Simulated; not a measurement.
# How settings move the G0W0 gap of CsCl (h-MgO type)

CsCl built on the h-MgO prototype, relaxed with r2SCAN; one-shot G0W0 without spin-orbit coupling. No spin polarisation. The prototype was imposed, so other structures may be more stable.

```cif
data_structure
_symmetry_space_group_name_H-M 'P6_3/mmc'
_symmetry_Int_Tables_number 194
_cell_length_a 5.9386
_cell_length_b 5.9386
_cell_length_c 6.9542
_cell_angle_alpha 90.000
_cell_angle_beta 90.000
_cell_angle_gamma 120.000
_cell_volume 212.40
loop_
_atom_site_label
_atom_site_type_symbol
_atom_site_symmetry_multiplicity
_atom_site_Wyckoff_symbol
_atom_site_fract_x
_atom_site_fract_y
_atom_site_fract_z
_atom_site_occupancy
Cs1 Cs 2 c 0.33333 0.66667 0.25000 1
Cl1 Cl 2 d 0.66667 0.33333 0.25000 1
```

Gaps are read over the mesh points alone. G0W0 here is at a finite number of bands, screening cutoff and k mesh, not at the basis limit.
```csv
start,potentials,frequency model,mesh,empty bands,screening cutoff (eV),Kohn-Sham gap (eV),G0W0 gap (eV)
PBE,PAW,contour deformation,6×6×2,482,100,4.49,6.99
PBE,PAW,contour deformation,6×6×2,1164,180,4.49,7.18
PBE,PAW,contour deformation,6×6×2,2259,260,4.49,7.27
HSE06,PAW,contour deformation,6×6×2,1164,180,5.67,7.72
r2SCAN,PAW,contour deformation,6×6×2,1164,180,5.09,7.50
PBE0,PAW,contour deformation,6×6×2,1164,180,6.41,7.94
PBE,PAW,Godby-Needs pole,6×6×2,1164,180,4.49,7.12
PBE,PAW,contour deformation,6×6×4,345,80,4.49,6.89
PBE,norm-conserving,contour deformation,6×6×2,1164,180,4.49,7.18
```

Over the mesh points the PBE gap of 4.49 eV becomes a quasiparticle gap of 7.27 eV (direct at Γ), a change of +2.78 eV. Renormalisation factors Z lie between 0.79 and 0.88.

Raising bands and cutoff together moves the gap by +0.19 eV (100 to 180 eV), then +0.09 eV (180 to 260 eV); the last step is still large, so the basis limit isn't reached. Starting from HSE06 (5.67 eV against PBE's 4.49 eV) gives 7.72 eV, +0.54 eV from G0W0@PBE at the same screening cutoff. Starting from r2SCAN (5.09 eV against PBE's 4.49 eV) gives 7.50 eV, +0.32 eV from G0W0@PBE at the same screening cutoff. Starting from PBE0 (6.41 eV against PBE's 4.49 eV) gives 7.94 eV, +0.76 eV from G0W0@PBE at the same screening cutoff. The Godby-Needs plasmon pole differs from contour deformation by -0.06 eV. Norm-conserving potentials (wave cutoff 789 eV against 420 eV) shift the quasiparticle gap by 0.00 eV and the PBE gap by 0.00 eV. r2SCAN runs take a wave cutoff of 500 eV.

Timing: 9 timed runs behind this (inputs of 4 atoms) took 43 s to 6.9 min of wall time each (median 3 min), on one NVIDIA H100 GPU, with 2 threads of AMD EPYC 7R13 (Zen 3). The hosts were shared, and the program was a development build.
